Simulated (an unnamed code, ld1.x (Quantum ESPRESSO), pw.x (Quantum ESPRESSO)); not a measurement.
# Zr: does the TM potential hold in the solid?

ld1.x (Quantum ESPRESSO) 7.5 input, shortened:

```
&input
   title='Zr', zed=40., rel=1, dft='PW', iswitch=3,
   config='[Kr] 4d2 5s2 5p0'
 /
 &inputp
   pseudotype=2, tm=.true., lloc=0,
   nlcc=.false.
 /
3
4P  2  1   6.00   0.00  1.90  1.90  0.0
4D  3  2   2.00   0.00  2.55  2.55  0.0
5S  1  0   2.00   0.00  3.05  3.05  0.0
 &test
   configts(1)='4p6 4d2 5s2 5p0'
 /
```

Crystal test: bcc Zr in pw.x 7.5, no spin, 13³ k-points, Fermi–Dirac smearing 0.01 Ry, cutoffs 55/220 Ry. The reference is all-electron LAPW (unnamed code) with the same functional, mesh and smearing; V0 and B0 come from Birch–Murnaghan fits to the pressures at five volumes. Errors are pseudo minus all-electron; Δ is the rms difference of the E(V) curves that follow from these fits, minima aligned, over ±6 % about the mean V0. Mesh and smearing are coarse, so the numbers serve the comparison and aren't converged zero-temperature values; the lattice is a test structure that the element need not adopt.

All-electron: a0 = 3.490 Å (V0 = 21.25 Å³/atom), B0 = 97.9 GPa.

**Question.** How far does the potential miss the all-electron equation of state?

**Answer.** mean pressure error (GPa): +17.91. The pressure does not cross zero within the volumes sampled, so no fit is given. The largest radius (3.05 bohr) exceeds half the bond length (2.86 bohr), so the spheres overlap, which is one possible source of error among others. This is a poor potential for the solid.

```tsv
V (Å³/atom)	P all-electron (GPa)	P pseudo (GPa)
20.279	4.95	25.55
20.812	2.12	21.19
21.346	-0.43	17.33
21.880	-2.72	13.87
22.413	-4.78	10.78
```

**Question.** At the middle volume, how do free energy and pressure move when the wave cutoff is lowered (ecutrho kept at four times it)?

**Answer.**

| cutoff (Ry) | shift of F (meV/atom) | shift of P (GPa) |
| --- | --- | --- |
| 25 | +231.2 | -3.57 |
| 33 | +66.5 | -2.25 |
| 44 | +2.2 | -0.16 |

The run at the middle volume (84 k-points, 6 iterations) took about 7.4 s on one core of a shared host (AMD EPYC 9R14, 192 threads, 1480 GiB, load 91).
